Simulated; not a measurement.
Level of theory: DFT PBE, scalar-relativistic, plane waves, PAW. All cells share a 420 eV cutoff and Γ-centred k meshes spaced at most about 0.3 Å⁻¹ (about 0.25 or finer for metals, 2π included). No spin polarisation.

All energies are static (0 K, no zero-point motion).

Two forms of Ru₂F were relaxed alike.

1. Space group C2/m (No. 12), monoclinic, a = 6.796 Å, b = 2.667 Å, c = 4.464 Å, β = 103.0°. Ru is surrounded by 1 Ru at 2.33 Å, 3 F at 2.45–2.46 Å, 2 Ru at 2.48 Å and 2 Ru at 2.67 Å; around F lie 6 Ru at 2.45–2.46 Å and 2 F at 2.67 Å.

2. Space group P-3m1 (No. 164), trigonal, a = 3.922 Å, c = 2.816 Å. Around Ru lie 3 F at 2.43 Å, 3 Ru at 2.50 Å, 5 Ru at 2.82–2.86 Å and 3 F at 2.98 Å; F is surrounded by 6 Ru at 2.43 Å, 2 F at 2.82 Å and 6 Ru at 2.98 Å.

Task: Which form is favoured at zero pressure, and by what margin per atom?

Result: Cell 1 is lower, by 148 meV/atom. Cell 1 has space group C2/m (No. 12), 13.1 Å³/atom and no gap on its mesh; cell 2 has space group P-3m1 (No. 164), 12.5 Å³/atom and no gap. Counting F atoms around Ru (those within 1.25 times the shortest such distance or 1.15 times the sum of covalent radii; a plus sign parts nearer from farther groups; the shortest distance is added where it is long for a bond), cell 1 has Ru 3 from 2.4 Å and cell 2 has Ru 3+3 from 2.4 Å. The lower one is the more open, so pressure narrows the difference. Origin: cell 1, invented, then shaken at random and relaxed again; cell 2, invented. Shaken at random and relaxed again, cell 2 came back. The lowest form computed isn't among them: it has space group P2_1/m (No. 11), 13.5 Å³/atom and lies 21 meV/atom below the best shown.

In C2/m, P-3m1 an odd number of electrons in the primitive cell allows no gap without spin; a larger cell or a magnetic state could open one. A magnetic state wasn't ruled out in cells without spin, among them C2/m. Cells without such a test can be saddle points. Some types were kept out of the candidates beforehand, so the set may lack a known form.
